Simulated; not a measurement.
# SiC: what a guessed cell relaxes into, part 2 of 2

Where does this trial cell of SiC go when cell and atoms are let free?

DFT PBE, scalar-relativistic, plane waves, PAW. Earlier steps stand in the parts before.

## (5) Spin check on a coarse mesh

File input.yaml:

```yaml
crystal:
  lattice:
    - [0.0, 2.0256516919, 2.0256516919]
    - [2.0256516919, 0.0, 2.0256516919]
    - [2.0256516919, 2.0256516919, 0.0]
  atoms:
    - { symbol: Si, position: [0.0, 0.0, 0.0] }
    - { symbol: C, position: [0.5, 0.5, 0.5], spin: 1.0 }
basis:
  ecutwfc: 420
kpoints:
  mp_grid: { grid: [8, 8, 8] }
hamiltonian:
  xc: pbe
scf:
  occupations: { method: gaussian, width: 0.1 }
  lower_state_search: "off"
output:
  forces: true
  stress: true
  eigenvalues: true
  populations: true
magnetization:
  spin_polarized: true
```

Run with:

```sh
$ dft run input.yaml --threads 1 --pin off --max-ram 2560MiB --backend cpu --events-out ev --progress --plain --runs-dir out
```

Output, shortened:

```text
[...]
SCF converged after 14 iterations
Magnetization: 0.0000 μB (4.0000 up, 4.0000 down)
Absolute magnetization: 0.0000 μB (∫|ρ↑−ρ↓|, with the PAW one-centre terms)
Spin contamination: 0.0000 ħ² per cell (⟨S²⟩ above its minimum at these occupations)
Per-site moments (μB) at R_I (Å): [(-1.1384577047980034e-7, 0.83558132290875), (8.555793143010874e-7, 0.83558132290875)]
Free energy (F): -885.682543 eV
[...]
E sigma→0 (E₀):  -885.681772 eV
Entropy (-TS):   -0.001542 eV (-0.771 meV/atom)
Fermi energy:    14.118823 eV
[...]
--- Forces (eV/Å), atoms counted from 1 ---
  atom   1  Si    -0.00000000     0.00000000    -0.00000000
  atom   2  C      0.00000000    -0.00000000     0.00000000
[...]
--- Stress (GPa, compression-positive) ---
        1.229488      -0.000000      -0.000000
        0.000000       1.229488      -0.000000
        0.000000       0.000000       1.229488
  P = ⅓ Tr σ = 1.2295 GPa (12.295 kbar)
--- Band table (eV; the first three rows and the last of 58) ---
  k-point 0 ↑: bands = ["-4.3561", "14.0826", "14.0826", "14.0826", "21.5136", "23.0135", "23.0135", "23.0135", "26.7788"]
[...]
--- Löwdin populations: 2 sites ---
  site symbol       q [e]    m [muB]
     0     Si      2.8628    -0.0000
     1      C      5.0233     0.0000
  spilling = 0.014238 (of n_electrons = 8.000000)
```

Wall time 1.3 s (1 thread of AMD EPYC 7R43 (Zen 3), shared host); peak memory 0.31 GiB.

By site:

| atom | Löwdin electrons |
| --- | --- |
| Si1 | 2.86 |
| C2 | 5.02 |

The same cell is solved with trial moments on C. The largest site moment that stays is 0.00 μB and the cell's total 0.00 μB. The workflow keeps spin only above 0.25 μB on a site, so the next run goes without spin.

## (6) Relaxation on the finer mesh

The end of the coarse run is made exact in the group found at a tolerance of 0.06 Å and reduced to its primitive cell.

File input.yaml:

```yaml
crystal:
  lattice:
    - [0.0, 2.0256516919, 2.0256516919]
    - [2.0256516919, 0.0, 2.0256516919]
    - [2.0256516919, 2.0256516919, 0.0]
  atoms:
    - { symbol: Si, position: [0.0, 0.0, 0.0] }
    - { symbol: C, position: [0.5, 0.5, 0.5] }
basis:
  ecutwfc: 420
kpoints:
  mp_grid: { grid: [24, 24, 24] }
hamiltonian:
  xc: pbe
scf:
  occupations: { method: gaussian, width: 0.1 }
output:
  forces: true
  stress: true
  eigenvalues: true
  write_density: true
  write_potential: true
  elf: true
  volumetric_format: npy
relax:
  adjacent_minimum: "off"
  f_tol: 0.01
  max_steps: 80
  cell: { stress_tol: 0.05 }
```

Run with:

```sh
$ dft run input.yaml --threads 1 --pin off --max-ram 2560MiB --backend cpu --events-out ev --progress --plain --runs-dir out
```

Output, shortened:

```text
Warning: RAYON_NUM_THREADS=1 ignored (pool sized by the plan → 1); use --threads N
[...]
Pseudopotentials: kind: paw
Pseudopotential: Si, paw, valence charge 4, recommended cutoff 420 eV (normal), Si.paw
Pseudopotential: C, paw, valence charge 4, recommended cutoff 420 eV (normal), C.paw
Functional definition: PBE
[...]
Crystal: 2 atoms, lattice volume = 16.624 Å³
Basis set: ecut = 420 eV, 331 PW (Γ), exchange–correlation on 40×40×40 points (8 copies of the dense FFT grid, shifted against one another)
Bands: 8, of which v1, the nominal top of the filled ones, is band 4 counted from 1 (3 counted from 0)
Symmetry: 48 space group operations
Space group: Fm-3m (ITA 225), of the structure as read, at distance tolerance 2.6e-5 Å
k-points: 413 of 13824
[...]
SCF iter   1: F=—  HF=-885.688133 eV  |F-HF|=—  |Δ(HF+E_count)|=         —  Δρ=6.48e-3  dr2=7.57e-3  ethr=1.77e-3  ⟨swp⟩=5.3  Hψ=25161  notcnv=0
[...]
--- Stress (GPa, compression-positive) ---
        0.014099      -0.000000      -0.000000
       -0.000000       0.014099      -0.000000
       -0.000000      -0.000000       0.014099
  P = ⅓ Tr σ = 0.0141 GPa (0.141 kbar)
--- Band table (eV; the first three rows and the last of 413) ---
  k-point 0: bands = ["-4.3795", "14.0104", "14.0104", "14.0104", "21.3668", "22.9402", "22.9402", "22.9402"]
[...]
--- Relaxed structure (3 steps of the walk, 3 accepted, 1 SCFs on fresh bases) ---
  F+E_penalty+E_count = -885.68621706 eV   max|allowed force component| = 2.038e-29 eV/Å   (the final SCF, on the basis selected at the relaxed cell)
  cell:  # Å, volume = 16.6932 Å³
    - [-7.324597297287402e-35, 2.0284741567226594, 2.0284741567226594]
    - [2.0284741567226594, -9.808591163324009e-34, 2.0284741567226594]
    - [2.0284741567226594, 2.0284741567226594, -4.6176809048116274e-34]
  atoms:
    - { symbol: Si, position: [2.166469319783423e-37, -1.856973702675929e-37, -1.8569737026708624e-37] }
    - { symbol: C, position: [0.5000000000000001, 0.5000000000000001, 0.5000000000000001] }
```

It took 15 s on 1 thread of AMD EPYC 7R43 (Zen 3), shared host; peak memory 0.42 GiB.

Step by step:

| step | energy from step 1 (eV/cell) | largest force component (eV/Å) | pressure (GPa) | volume (Å³) |
| --- | --- | --- | --- | --- |
| 1 | 0.0000 | 0.0000 | 1.04 | 16.62 |
| 2 | -0.0001 | 0.0000 | 0.58 | 16.65 |
| 3 | -0.0001 | 0.0000 | 0.00 | 16.69 |
| 4 | -0.0002 | 0.0000 | 0.01 | 16.69 |

Step 1 is the start. Step 4 repeats the geometry before it on a plane-wave basis chosen anew for that cell, so its energy need not be comparable with the rows above.

Lengths and angles in the start's conventional setting:

|  | before | after | change |
| --- | --- | --- | --- |
| a (Å) | 4.051 | 4.057 | +0.1 % |
| b (Å) | 4.051 | 4.057 | +0.1 % |
| c (Å) | 4.051 | 4.057 | +0.1 % |
| volume (Å³/atom) | 8.31 | 8.35 | +0.4 % |
| shortest distance (Å) | 2.026 | 2.028 | +0.1 % |
| space group (0.01 Å) | Fm-3m | Fm-3m | same |

Forces and stress were held to the start's 48 operations: a distortion of lower symmetry was not tested.

Axes a, b and c in the maps are those of this run's conventional cell (a, b, c = 4.057, 4.057, 4.057 Å).

Density in a lattice plane of the grid's cell (edges 4.06 and 4.06 Å, at 0.000 of the third edge), which holds Si and C.

Ten even steps from ' ' (0.05 e/Å³) to '@' (1.80 e/Å³):
```
      ..::::--==++##@@@@@@@@@@##++==--::::..    
  ........::::--==++##%%@@%%##++==--::::........
..............::--==++******++==--::............
::::::..........::::--======--::::..........::::
----::::..........::::------::::..........::::--
====--::::..........::::::::::..........::::--==
****++==--::..........................::--==++**
@@%%##++==--::::........  ........::::--==++##%%
@@@@@@##++==--::::..          ..::::--==++##@@@@
@@@@@@%%**==--::::..          ..::::--==**%%@@@@
@@@@@@##++==--::::..          ..::::--==++##@@@@
@@%%##++==--::::........  ........::::--==++##%%
****++==--::..........................::--==++**
====--::::..........::::::::::..........::::--==
----::::..........::::------::::..........::::--
::::::..........::::--======--::::..........::::
..............::--==++******++==--::............
  ........::::--==++##%%@@%%##++==--::::........
      ..::::--==++##@@@@@@@@@@##++==--::::..    
      ..::::--==**%%@@@@@@@@@@%%**==--::::..    
```
Columns run along the first of these edges and rows up along the second, over one cell in 24 and 20 even steps from the bottom left corner. Atoms in the plane (fractional): Si at (0.00, 0.00), Si at (0.50, 0.50), C at (0.00, 0.50), C at (0.50, 0.00).

ELF in the same plane.

Ten even steps from ' ' (0.04) to '@' (0.85):
```
::....--**%%@@@@@@%%++::..::++%%@@@@@@%%**--....
::::::--++##%%%%@@%%##**++**##%%@@%%%%##++--::::
++++======++++**##%%@@@@@@@@@@%%##**++++======++
@@%%##++==----==**%%@@@@@@@@@@%%**==----==++##%%
@@@@%%**==--::--==**%%@@@@@@%%**==--::--==**%%@@
@@@@@@%%**==----==++##%%@@%%##++==----==**%%@@@@
@@@@@@%%##**++++======++++++======++++**##%%@@@@
++**##%%@@%%%%##++--::::::::::--++##%%%%@@%%##**
..::++%%@@@@@@%%**--....::....--**%%@@@@@@%%++::
    ==##@@@@@@@@##==::--++--::==##@@@@@@@@##==  
..::++%%@@@@@@%%**--....::....--**%%@@@@@@%%++::
++**##%%@@%%%%##++--::::::::::--++##%%%%@@%%##**
@@@@@@%%##**++++======++++++======++++**##%%@@@@
@@@@@@%%**==----==++##%%@@%%##++==----==**%%@@@@
@@@@%%**==--::--==**%%@@@@@@%%**==--::--==**%%@@
@@%%##++==----==**%%@@@@@@@@@@%%**==----==++##%%
++++======++++**##%%@@@@@@@@@@%%##**++++======++
::::::--++##%%%%@@%%##**++**##%%@@%%%%##++--::::
::....--**%%@@@@@@%%++::..::++%%@@@@@@%%**--....
++--::==##@@@@@@@@##==      ==##@@@@@@@@##==::--
```
Columns run along the first of these edges and rows up along the second, over one cell in 24 and 20 even steps from the bottom left corner. Atoms in the plane (fractional): Si at (0.00, 0.00), Si at (0.50, 0.50), C at (0.00, 0.50), C at (0.50, 0.00).

Both are smooth fields of the valence electrons: close to the nuclei they are not physical.

The highest ELF values outside the cores: 0.85 on the C–Si line, 0.9 Å from C.

## (7) A run with other settings

File input.yaml:

```yaml
crystal:
  lattice:
    - [0.0, 2.0284741567, 2.0284741567]
    - [2.0284741567, 0.0, 2.0284741567]
    - [2.0284741567, 2.0284741567, 0.0]
  atoms:
    - { symbol: Si, position: [0.0, 0.0, 0.0] }
    - { symbol: C, position: [0.5, 0.5, 0.5] }
basis:
  ecutwfc: 420
kpoints:
  mp_grid: { grid: [24, 24, 24] }
hamiltonian:
  xc: pbe
scf:
  occupations: { method: gaussian, width: 0.1 }
  max_iter: 2
output:
  forces: true
  eigenvalues: true
  stress: true
```

Run with:

```sh
$ dft run input.yaml --threads 1 --pin off --max-ram 2560MiB --backend cpu --events-out ev --progress --plain --runs-dir out
```

Output:

```text
Warning: RAYON_NUM_THREADS=1 ignored (pool sized by the plan → 1); use --threads N
Engine: dft, x86_64-unknown-linux-gnu
Pseudopotentials: kind: paw
Pseudopotential: Si, paw, valence charge 4, recommended cutoff 420 eV (normal), Si.paw
Pseudopotential: C, paw, valence charge 4, recommended cutoff 420 eV (normal), C.paw
Functional definition: PBE
  parameter kappa = 0.804
  parameter beta = 0.06672455060314922
  exchange = pbe_x(kappa = kappa, mu = beta*pi^2/3)
  correlation = pbe_c(beta = beta)
Crystal: 2 atoms, lattice volume = 16.693 Å³
Basis set: ecut = 420 eV, 331 PW (Γ), exchange–correlation on 40×40×40 points (8 copies of the dense FFT grid, shifted against one another)
Bands: 8, of which v1, the nominal top of the filled ones, is band 4 counted from 1 (3 counted from 0)
Symmetry: 48 space group operations
Space group: Fm-3m (ITA 225), of the structure as read, at distance tolerance 2.6e-5 Å
k-points: 413 of 13824
Non-local potential: Si, projectors of the file, l = 0: 2, l = 1: 2, l = 2: 2
Non-local potential: C, projectors of the file, l = 0: 2, l = 1: 2, l = 2: 1
PAW form: soft (Blöchl's): semilocal exchange-correlation on the pseudo side does not see the compensation charge
PAW one-centre angular grid: Si, 110 points (default); XC on 64 Gauss nodes
PAW one-centre angular grid: C, 110 points (default); XC on 64 Gauss nodes
Initial density: superposition of atomic densities (neutral atoms: chi_scale 0, normalization atom), corrected by the library's trained network
Initial wavefunctions: pseudopotential atomic-orbital guess
Functional: x = pbe(κ = 0.804, μ = 0.2195149727645171), c = pbe(β = 0.06672455060314922)
SCF iter   1: F=—  HF=-885.688058 eV  |F-HF|=—  |Δ(HF+E_count)|=         —  Δρ=6.22e-3  dr2=6.98e-3  ethr=1.77e-3  ⟨swp⟩=3.4  Hψ=43658  notcnv=0
preconditioner: auto → none  [metal: Δε(μ)=0.035 eV  Ē_g=14.989 eV  σ=0.100 eV  W_gap=0.19  n_scr=0 (ndim 8)  ℏωp=25.7 eV  f_vac=0.000  D(μ)=0.38/eV (n_scr^D=0)]
SCF iter   2: F=—  HF=-885.686212 eV  |F-HF|=—  |Δ(HF+E_count)|=   1.85e-3  Δρ=1.76e-3  dr2=3.71e-4  ethr=8.73e-5  ⟨swp⟩=3.0  Hψ=22472  notcnv=0
Error: did not converge after 2 iterations: dr2 = 3.71e-4 (threshold 1.00e-7), under the density mixer `msr1`, which `scf.mixing.algorithm: auto` chose by the deck's other keys (type `scf.mixing.algorithm: msr1` to keep it); raise `scf.max_iter`, which need not help a stalled SCF, or adjust the mixing (`scf.mixing`) or, under a smearing, its width (`scf.occupations.width`, in either direction: another width is another result); this SCF holds its density and magnetisation to the symmetry operations that it keeps, and cannot end on a state that breaks one of them: if the state sought breaks one, re-run with `crystal.symmetry.detect: false`, without `crystal.symmetry.time_reversal: true`, on a non-collinear deck whose state breaks time reversal, with `crystal.symmetry.time_reversal: false` beside it (there exact exchange or a DFT+U term alone can polarise the run; a magnetic state wants starting moments), where the deck allows it (that run may end on another state, and need not converge either); this run sums exchange and correlation on more points than the dense box has (`basis.xc_grid`), where a deck that converges on the dense box may not converge: try another level (where the key is left out runs that use forces, runs that use the stress, dielectric runs by a finite field, finite-displacement phonons, runs of phonons.displacement_patterns under a GGA or a meta-GGA, phonons by method: dfpt, dielectric runs by the response, runs on support functions, runs on PAW files under a meta-GGA or a hybrid on one, runs at kind: all_electron or under a hybrid on a GGA, runs under a text's formulas of a gradient, and runs on PAW files that evaluate rPW86 or Becke's exchange or LYP's correlation can take a finer level, which can go by the root key accuracy; a number is taken as typed), or, where it is served, `1`, the dense box, on which forces and the stress change with where the atoms sit on the grid; a lower level also moves a field's Born charges, by the response (dielectric, § Limitations, in the input reference) or by a finite field; under a meta-GGA, try another mixer (`scf.mixing.algorithm: anderson` or `broyden`); mind that the stability of the state on which such a run converges can go unchecked at the default of `scf.lower_state_search`; see `basis.xc_grid`, Limitations — the other mixer that `auto` picks from is left to try (`scf.mixing.algorithm: broyden`); it can need more iterations, either can converge an SCF that the other leaves open, and the two can end on different states; the input reference at `scf.mixing.algorithm` says more, and from which start to try it
```

It took 2.3 s on 1 thread of AMD EPYC 7R43 (Zen 3), shared host; peak memory 0.35 GiB.

Residual by cycle in both runs. The quantity is the density residual dr2, in eV.

| cycle | this run | step 6 |
| --- | --- | --- |
| 1 | 0.00698 | 0.00757 |
| 2 | 3.7e-4 | 3.4e-4 |
| 3 | - | 1.7e-5 |
| 4 | - | 1.1e-7 |
| 5 | - | 4.2e-9 |
| 6 | - | 5.0e-11 |

## (8) What went wrong

After 2 cycles the loop was ended unconverged. The density residual dr2 fell from 0.00698 to 3.7e-4 eV (threshold 1.0e-7) and was still falling. Its numbers are not properties of the system.

Look at the input: scf.max_iter is 2. The limit on iterations ended the loop before it was done.

What to do: delete scf.max_iter (the default then holds).

## (9) Summary of results

The summary covers parts 1 to 2. Changes of volume or cell count from the first structure of part 1.

| quantity | value |
| --- | --- |
| symmetry at the end (tolerance 0.05 Å) | space group Fm-3m (No. 225) |
| conventional cell | a = 4.057 Å, b = 4.057 Å, c = 4.057 Å, α = 90.00°, β = 90.00°, γ = 90.00° |
| volume | 8.35 Å³/atom |
| energy over the elements | +0.53 eV/atom |
| gap on the mesh | none (metal) |

What this shows: The space group Fm-3m (No. 225) is kept, and the volume per atom shrinks by 26.4 % from the first guess. The formation energy is positive, so the separate elements lie lower. No finished test with a distortion of lower symmetry is shown, so the end may be a saddle point. Other magnetic orders were not searched.
